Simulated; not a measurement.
**Charge transition levels of Cr started on a Ga site in zincblende GaN**

Supercell of 64 atoms (a = 8.996 Å, b = 8.996 Å, c = 8.996 Å, α = 90.00°, β = 90.00°, γ = 90.00°), the single k point (¼, ¼, ¼) without its symmetry partners, the program with PAW and plane waves, without spin–orbit coupling. Each charge state was relaxed with PBEsol; where several starts ran, each row takes the lowest. The valence top and gap of the host come from its small cell on a dense mesh, with the band extrema sought between the mesh points, lined up by the mean potential. Energies hold the monopole and alignment terms (assumed dielectric constant 9.7) and put the Fermi level at the host's valence top.

PBEsol (host gap 1.70 eV):

```tsv
charge	energy less that of q = +3 (eV)	moment (μB)	nearest atoms to the placed atom or the middle of the vacant sites (Å)
+3	0.000	0 (no spin)	N 1.75, N 1.77, N 1.77, N 1.77
+2	-0.240	1.0	N 1.80, N 1.81, N 1.81, N 1.82
+1	-0.204	2.0	N 1.87, N 1.87, N 1.87, N 1.87
0*	1.634	3.0	N 1.92, N 1.92, N 1.92, N 1.99
−1*	4.225	4.0	N 1.98, N 2.01, N 2.02, N 2.03
```

Problem. Where do the PBEsol transition levels lie? A level (q/q′) is [E(q′) − E(q)]/(q − q′).

Solution. Among the charges computed, from the valence top: (+3/+2) at -0.24 eV, below the gap; (+2/+1) at 0.04 eV; (+1/0) at 1.84 eV (with a starred state), above the gap; (0/−1) at 2.59 eV (with a starred state), above the gap.

* the charge sits partly or wholly in a band of the host, so this cell can't place a level with this state, and a match or miss with it says little.

A level within a few tenths of an eV of an edge may be shallow, or near the edge only because that functional's gap is too small. A cell of this size at one k point can't place a shallow carrier.

Semilocal functionals tend to spread a hole or an electron that a hybrid traps.

Each state relaxed from few starts and may have missed a lower structure; the structure can change with the charge, also beyond the atoms listed.

The alignment term reaches 0.36 eV here, and the levels are uncertain by a good part of that.

By PBEsol the host's top filled band at this k point lies 0.16 eV below the valence top and its lowest empty band 1.15 eV above the conduction edge. A charge in those bands shifts the levels by as much, and the point-charge term doesn't apply to it.

A level outside the gap means that one of its two charge states isn't stable for a Fermi level in the gap, in this cell.

The moment of 2.0 μB in the +1 state fits Cr⁴⁺ with two parallel electrons in the e shell, which lies below t₂ in a tetrahedral field. This half-filled shell has no orbital degeneracy, in keeping with the four equal Cr–N distances of 1.87 Å. From +1 to +3 the bonds shorten as electrons leave weakly π-antibonding e orbitals and the attraction between Cr and N grows. The holes are probably shared with N 2p through covalency, so the formal oxidation states overstate the charge lost by Cr.

Taken literally, the levels would make Cr a donor that stays ionised over nearly the whole gap. That conflicts with the familiar picture of Cr³⁺ replacing Ga³⁺ as a neutral, isovalent centre with its t₂ level in the gap. The likely cause is the underestimated host gap, which leaves too little room for the third d electron below the conduction band. The results therefore support the e² description of the +1 state, but neither donor behaviour nor the absence of an acceptor level.

Wall times, where recorded: PBEsol single point (5 runs, 2 to 64 atoms), 0.5 to 22 s each on 2 to 7 threads; PBEsol relaxation (5 runs, 64 atoms), 5.9 to 12 s each on one NVIDIA GB200 or GB300 GPU, with 8 threads. They ran on 2 to 8 threads of Arm Neoverse V2 (where recorded), plus one NVIDIA GB200 or GB300 GPU for 5 of the runs. The times give a sense of scale, and aren't a controlled comparison. Some machines were shared, and the program was a development build.
